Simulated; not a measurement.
The cell below belongs to a search over invented structures; it isn't taken from experiment.

Input and command of a plane-wave DFT calculation:

```yaml
crystal:
  lattice:
    - [7.0728120572, -3.980840561, 0.0]
    - [7.0728120572, 3.980840561, 0.0]
    - [-0.001488731, 0.0, 6.8704505388]
  atoms:
    - { symbol: Zr, position: [0.0, 0.0, 0.0] }
    - { symbol: Zr, position: [0.7504256811, 0.2495743189, 0.5] }
    - { symbol: Zr, position: [0.2495743189, 0.7504256811, 0.5] }
    - { symbol: Hf, position: [0.5, 0.5, 0.0] }
    - { symbol: Te, position: [0.6266973724, 0.6266973724, 0.6687936685] }
    - { symbol: Te, position: [0.3785043961, 0.8749787581, 0.1653685686] }
    - { symbol: Te, position: [0.127414384, 0.127414384, 0.6664091294] }
    - { symbol: Te, position: [0.8749787581, 0.3785043961, 0.1653685686] }
    - { symbol: Te, position: [0.1250212419, 0.6214956039, 0.8346314314] }
    - { symbol: Te, position: [0.872585616, 0.872585616, 0.3335908706] }
    - { symbol: Te, position: [0.6214956039, 0.1250212419, 0.8346314314] }
    - { symbol: Te, position: [0.3733026276, 0.3733026276, 0.3312063315] }
basis:
  ecutwfc: 420
kpoints:
  mp_grid: { grid: [6, 6, 6] }
hamiltonian:
  xc: pbe
scf:
  occupations: { method: gaussian, width: 0.1 }
output:
  forces: true
  stress: true
  eigenvalues: true
relax:
  adjacent_minimum: "off"
  f_tol: 0.01
  max_steps: 80
  cell: { stress_tol: 0.05 }
```

```bash
dft run input.yaml --threads 4 --pin off --max-ram 8192MiB --backend cpu --events-out ev --progress --plain --runs-dir out
```

Processor: Intel(R) Xeon(R) Processor @ 2.50GHz (Skylake/Cascade Lake), 4 threads, on a host shared with other jobs.

How long does it run, and how much memory does it take?

About 6.3 min, peak memory 2.6 GiB. It solves 114 bands at 68 k points (after reduction by symmetry) with about 7577 plane waves (on the last cell), in 24 SCF iterations over 4 ionic steps.
